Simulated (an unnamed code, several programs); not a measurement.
CsCl built on the zincblende prototype, relaxed with PBE in the unnamed code (plane waves, PAW): space group F-43m (No. 216), cubic; conventional cell a = 7.820 Å, 59.77 Å³ an atom. Around Cs lie 4 Cl at 3.39 Å; around Cl lie 4 Cs at 3.39 Å. The cell was then scaled with its shape and fractional coordinates held. The structure was generated, not taken from experiment, and needn't be the ground state; spin polarisation is off.

```
V (Å³/atom)  E (meV/atom)
     56.187          6.45
     59.774          0.00
     61.567          1.23
     63.360          4.79
```

**Question.** Pass a cubic E = c₀ + c₁u + c₂u² + c₃u³, with u = V − 60.222 Å³, through these points.

**Answer.** c₀ = 0.06, c₁ = +0.330, c₂ = 0.418, c₃ = -0.0139 (meV and Å³).

**Question.** Where is the minimum, and what bulk modulus follows?

**Answer.** dE/du = 0 at u = -0.387, so V₀ = 59.83 Å³. B = V₀ d²E/dV² = 59.83 × (2c₂ + 6c₃u) = 59.83 × 0.869 = 52 meV/Å³, and 1 meV/Å³ is 0.16022 GPa: 8 GPa. A third-order Birch-Murnaghan fit to all five points gives 59.83 Å³ and 8 GPa.

**Question.** Predict the energy and the pressure at the withheld volume, 57.981 Å³.

**Answer.** With u = -2.241: E ≈ 1.58 meV and P = −dE/dV ≈ +0.28 GPa. The run gives 1.56 meV and, from its stress, +0.28 GPa.

Run times: 5 of the runs behind this (PBE single point; inputs of 2 atoms) took 1.3 to 1.4 s of wall time each (median 1.4 s), on 2 threads of Arm Neoverse V1. Launch command: `dft run input.yaml --threads 2 --pin off --max-ram 2764MiB --backend cpu --events-out ev --progress --plain --runs-dir out`. The hosts were shared, so the times are rough. The unnamed code was a development build.
